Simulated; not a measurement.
Theory: DFT PBE, scalar-relativistic, plane waves, PAW. Several structures of LaNbF₃ were relaxed, and the powder pattern of one of them was computed from 10° to 70° in 2θ (λ = 1.5406 Å; lines under 1 % are left out).

Cu Kα1 powder pattern (kinematic, no thermal factors).
2θ (°) (relative intensity): 10.95 (100), 16.46 (79), 23.40 (44), 25.30 (45), 27.60 (20), 28.20 (76), 32.38 (30), 32.86 (2), 34.27 (30), 36.05 (1), 36.53 (25), 39.49 (3), 40.68 (33), 43.05 (62), 44.88 (3), 45.64 (3), 46.44 (31), 46.80 (2), 47.10 (4), 47.86 (10), 49.60 (17), 50.88 (21), 51.58 (4), 52.64 (10), 53.62 (11), 54.88 (13), 55.22 (23), 56.39 (1), 56.41 (9), 56.99 (3), 61.59 (4), 63.42 (17), 66.56 (4), 67.09 (4), 67.15 (2), 67.78 (9), 68.20 (11), 68.90 (3)

Problem. Which structure gives it?
1.

```cif
data_structure
_symmetry_space_group_name_H-M 'P6_322'
_symmetry_Int_Tables_number 182
_cell_length_a 5.2770
_cell_length_b 5.2770
_cell_length_c 6.9969
_cell_angle_alpha 90.000
_cell_angle_beta 90.000
_cell_angle_gamma 120.000
_cell_volume 168.74
loop_
_atom_site_label
_atom_site_type_symbol
_atom_site_symmetry_multiplicity
_atom_site_Wyckoff_symbol
_atom_site_fract_x
_atom_site_fract_y
_atom_site_fract_z
_atom_site_occupancy
La1 La 2 d 0.33333 0.66667 0.75000 1
Nb1 Nb 2 b 0.00000 0.00000 0.25000 1
F1 F 6 g 0.72157 0.00000 0.00000 1
```

2.

```cif
data_structure
_symmetry_space_group_name_H-M 'P4/nmm:1'
_symmetry_Int_Tables_number 129
_cell_length_a 3.9075
_cell_length_b 3.9075
_cell_length_c 16.1450
_cell_angle_alpha 90.000
_cell_angle_beta 90.000
_cell_angle_gamma 90.000
_cell_volume 246.51
loop_
_atom_site_label
_atom_site_type_symbol
_atom_site_symmetry_multiplicity
_atom_site_Wyckoff_symbol
_atom_site_fract_x
_atom_site_fract_y
_atom_site_fract_z
_atom_site_occupancy
La1 La 2 c 0.50000 0.00000 0.39334 1
Nb1 Nb 2 c 0.00000 0.50000 0.97953 1
F1 F 4 f 0.00000 0.00000 0.32380 1
F2 F 2 b 0.50000 0.50000 0.50000 1
```

3.

```cif
data_structure
_symmetry_space_group_name_H-M 'Cmcm'
_symmetry_Int_Tables_number 63
_cell_length_a 4.0118
_cell_length_b 11.0408
_cell_length_c 6.8266
_cell_angle_alpha 90.000
_cell_angle_beta 90.000
_cell_angle_gamma 90.000
_cell_volume 302.38
loop_
_atom_site_label
_atom_site_type_symbol
_atom_site_symmetry_multiplicity
_atom_site_Wyckoff_symbol
_atom_site_fract_x
_atom_site_fract_y
_atom_site_fract_z
_atom_site_occupancy
La1 La 4 c 0.50000 0.29273 0.75000 1
Nb1 Nb 4 a 0.00000 0.00000 0.00000 1
F1 F 4 c 0.00000 0.14241 0.75000 1
F2 F 8 f 0.50000 0.12260 0.02265 1
```

Solution. 2. Its strongest line, at 2θ = 10.95°, has d = λ/(2 sin θ) = 8.073 Å and is the (0 0 2) reflection of the conventional P4/nmm cell with a = 3.907 Å, c = 16.145 Å. The others have their strongest lines at 23.2° (1); 30.8° (3).

The cells needn't be stable.
